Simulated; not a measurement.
All numbers below come from DFT PBE, scalar-relativistic, plane waves, PAW. Settings: cutoff 420 eV, Γ-centred meshes spaced at most about 0.3 Å⁻¹ (2π included), Gaussian smearing. No spin polarisation.

Temperature and zero-point effects are left out.

Two forms of Mg₃ZnTe₄ were relaxed alike.

A.

```
Mg Zn Te
1.0
     4.53318    0.00000    0.00000
     0.00000    4.53318    0.00000
     0.00000    0.00000   12.92369
Mg Zn Te
3 1 4
Direct
  0.00000 0.00000 0.75663
  0.50000 0.50000 0.50000
  0.00000 0.00000 0.24337
  0.50000 0.50000 0.00000
  0.50000 0.00000 0.62834
  0.00000 0.50000 0.37166
  0.50000 0.00000 0.11486
  0.00000 0.50000 0.88514
```

B.

```
Mg Zn Te
1.0
     6.42900    0.00000    0.00000
     0.00000    6.42900    0.00000
     0.00000    0.00000    6.42900
Mg Zn Te
3 1 4
Direct
  0.50000 0.00000 0.00000
  0.00000 0.00000 0.50000
  0.00000 0.50000 0.00000
  0.50000 0.50000 0.50000
  0.25727 0.74273 0.25727
  0.25727 0.25727 0.74273
  0.74273 0.74273 0.74273
  0.74273 0.25727 0.25727
```

Question: Which arrangement of the elements on these sites is preferred, and by what margin?

Answer: They are level within the accuracy (1 meV/atom apart, with A the lower in these runs). The two share one framework of sites and differ in which element sits where. A has Mg and Zn ordered on zinc blende sites, space group P-4m2 (No. 115), 33.2 Å³/atom and a gap of 1.82 eV on its mesh; B has Mg and Zn ordered on zinc blende sites, space group P-43m (No. 215), 33.2 Å³/atom and a gap of 1.81 eV. Counting Te atoms around Mg and Zn (those within 1.25 times the shortest such distance or 1.15 times the sum of covalent radii, 1.27 where that leaves under three), A and B both have Mg 4, Zn 4. In A, Mg on a site of symmetry 2mm has 4 Te at 2.81 Å; Zn is surrounded by 4 Te at 2.71 Å; Te on its first site is surrounded by 4 Mg at 2.81 Å; 2 more sites not described. In B, around Mg lie 4 Te at 2.81 Å; Zn is surrounded by 4 Te at 2.70 Å; Te is surrounded by 1 Zn at 2.70 Å and 3 Mg at 2.81 Å. Both come from invented guesses. Shaken at random and relaxed again, A came back. Shaken at random and relaxed again, B came back. Checks on A: phonons real on a 2×2×1 q mesh, imaginary between its points (to 12i cm⁻¹, which can come from the interpolation). Checks on B: no imaginary mode at Γ (other wave vectors untested).

These runs have no spin–orbit coupling, which can matter for Te. Kohn–Sham gaps at this level usually fall short of measured ones. The missing spin–orbit coupling can work the other way here.
